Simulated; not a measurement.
## Cr, omega (AlB2-type): geometry optimisation

Method: DFT, LDA (PW92), plane waves (420 eV) with PAW, scalar-relativistic. (PAW data from PBE, frozen cores regenerated.)

k-point mesh 9×9×13, Fermi-Dirac smearing 0.05 eV, starting moments 1.50 ×3 μB. Cell and atoms relax.

Starting structure:

```
Cr
1.0
     4.07706    0.00000    0.00000
    -2.03853    3.53084    0.00000
     0.00000    0.00000    2.49924
Cr
3
Direct
  0.00000 0.00000 0.00000
  0.33333 0.66667 0.50000
  0.66667 0.33333 0.50000
```

What cell does the relaxation end in?

P6/mmm with a = 4.153 Å, c = 2.226 Å (c/a = 0.536); 11.08 Å³ per atom against 11.99 at the start (-7.6 %).

How much energy does the relaxation gain?

178.9 meV per atom.

Which magnetic state does it end in?

non-magnetic.

Time and hardware: the run behind this (3 atoms in its input) took 45 s of wall time on 2 threads of Arm Neoverse V2. The host was shared, so the time is rough. The program was a development build.
